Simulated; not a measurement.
All numbers below come from DFT PBE, scalar-relativistic, plane waves, PAW. All cells share a 420 eV cutoff and Γ-centred k meshes spaced at most about 0.3 Å⁻¹ (about 0.25 or finer for metals, 2π included). No spin polarisation.

All energies are static (0 K, no zero-point motion).

Question: Order these relaxed structures of In2GeO2 by energy, lowest first, with the energy over the lowest of them.
A.

```cif
data_structure
_symmetry_space_group_name_H-M 'I4/mmm'
_symmetry_Int_Tables_number 139
_cell_length_a 3.8266
_cell_length_b 3.8266
_cell_length_c 11.9303
_cell_angle_alpha 90.000
_cell_angle_beta 90.000
_cell_angle_gamma 90.000
_cell_volume 174.69
loop_
_atom_site_label
_atom_site_type_symbol
_atom_site_symmetry_multiplicity
_atom_site_Wyckoff_symbol
_atom_site_fract_x
_atom_site_fract_y
_atom_site_fract_z
_atom_site_occupancy
In1 In 4 e 0.00000 0.00000 0.34213 1
Ge1 Ge 2 a 0.00000 0.00000 0.00000 1
O1 O 4 d 0.00000 0.50000 0.25000 1
```

B.

```cif
data_structure
_symmetry_space_group_name_H-M 'I4/mmm'
_symmetry_Int_Tables_number 139
_cell_length_a 3.2105
_cell_length_b 3.2105
_cell_length_c 15.5424
_cell_angle_alpha 90.000
_cell_angle_beta 90.000
_cell_angle_gamma 90.000
_cell_volume 160.21
loop_
_atom_site_label
_atom_site_type_symbol
_atom_site_symmetry_multiplicity
_atom_site_Wyckoff_symbol
_atom_site_fract_x
_atom_site_fract_y
_atom_site_fract_z
_atom_site_occupancy
In1 In 4 e 0.00000 0.00000 0.34140 1
Ge1 Ge 2 a 0.00000 0.00000 0.00000 1
O1 O 4 e 0.00000 0.00000 0.19520 1
```

C.

```cif
data_structure
_symmetry_space_group_name_H-M 'I4/mmm'
_symmetry_Int_Tables_number 139
_cell_length_a 5.6236
_cell_length_b 5.6236
_cell_length_c 8.1379
_cell_angle_alpha 90.000
_cell_angle_beta 90.000
_cell_angle_gamma 90.000
_cell_volume 257.36
loop_
_atom_site_label
_atom_site_type_symbol
_atom_site_symmetry_multiplicity
_atom_site_Wyckoff_symbol
_atom_site_fract_x
_atom_site_fract_y
_atom_site_fract_z
_atom_site_occupancy
In1 In 4 c 0.00000 0.50000 0.00000 1
Ge1 Ge 2 b 0.50000 0.50000 0.00000 1
O1 O 4 d 0.00000 0.50000 0.25000 1
```

D.

```cif
data_structure
_symmetry_space_group_name_H-M 'P3m1'
_symmetry_Int_Tables_number 156
_cell_length_a 3.5962
_cell_length_b 3.5962
_cell_length_c 9.1448
_cell_angle_alpha 90.000
_cell_angle_beta 90.000
_cell_angle_gamma 120.000
_cell_volume 102.42
loop_
_atom_site_label
_atom_site_type_symbol
_atom_site_symmetry_multiplicity
_atom_site_Wyckoff_symbol
_atom_site_fract_x
_atom_site_fract_y
_atom_site_fract_z
_atom_site_occupancy
In1 In 1 c 0.66667 0.33333 0.88793 1
In2 In 1 b 0.33333 0.66667 0.47838 1
Ge1 Ge 1 b 0.33333 0.66667 0.17248 1
O1 O 1 c 0.66667 0.33333 0.15855 1
O2 O 1 a 0.00000 0.00000 0.55266 1
```

Answer: D (0 meV/atom), B (21 meV/atom), A (50 meV/atom), C (544 meV/atom). Forms: D P3m1; B I4/mmm; A I4/mmm; C I4/mmm. All come from invented guesses.

For metals, differences of a few meV/atom aren't resolved. Weakly bound directions are ill-defined at this level, which has no dispersion term (P3m1, I4/mmm at 16.0 Å³/atom), and this can change margins and order among such cells. Cells relaxed within their symmetry can be saddle points. Some structure types and database cells were kept out of the candidates from the start, so a known form may be missing.
